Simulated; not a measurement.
## SnO2: pressure against volume per atom

Density functional stress and forces at fixed atoms, pressure and stress positive in compression, spin-unpolarised plane waves. The results are calculated, by an electronic-structure code.

Cell of the first row (space group Fm-3m, No. 225):
```
CELL_PARAMETERS angstrom
0.00000 2.55960 2.55960
2.55960 0.00000 2.55960
2.55960 2.55960 0.00000
ATOMIC_POSITIONS crystal
Sn 0.00000 0.00000 0.00000
O 0.25000 0.25000 0.25000
O 0.75000 0.75000 0.75000
```

Settings of every row: periodic directions 3; functional HSE06; spin orbit no; potentials PAW; wave cutoff 420 eV; k mesh 6x6x6; smearing width 0.02 eV.

Limits: all rows lie far from zero pressure; stress loosely converged; the cell comes from a prototype or a list of computed structures and needn't be the stable phase.

Limits of some rows: small gap without spin-orbit coupling (row 4, 5).

| row | volume per atom (Å³) | pressure (GPa) |
| --- | --- | --- |
| 1 | 11.179 | -9.2 |
| 2 | 11.336 | -11.8 |
| 3 | 11.674 | ? |
| 4 | 12.096 | -21.8 |
| 5 | 12.549 | -25.9 |

Question: what pressure should row 3 give?

Worked fit of pressure. Take u = (V_r/V)^(2/3) − 1 with V_r = 11.716 Å³ an atom, which is twice the finite (Eulerian) strain; such expansions in the strain, on which the Birch-Murnaghan equation of state is built, carry the rest volume and the bulk modulus. The shown rows have u = 0.03177, 0.02222, -0.02105, -0.04476. Least squares give pressure = −17.34 + 229.5 × u + 851 × u² GPa; a straight line predicts inner rows, each left out in turn, worse (root mean square 0.71 against 0.05 GPa). All shown rows lie on it to the printed digit. The withheld row has u = 0.0024, so the fit gives −17.34 + 229.5 × (0.0024) + 851 × (0.0024)² = -16.8 GPa.

The calculation gave -16.7 GPa. The fit lies 0.1 GPa (0.6 % of the column's range) below it, one unit of the last digit.

Run times: 5 timed runs behind this (HSE06 single point; inputs of 3 atoms) needed 17 to 56 s of wall time each (median 41 s), on 2 to 4 threads of Intel Xeon at 2.7 GHz (where recorded). Some hosts were shared, and the program was a development build.
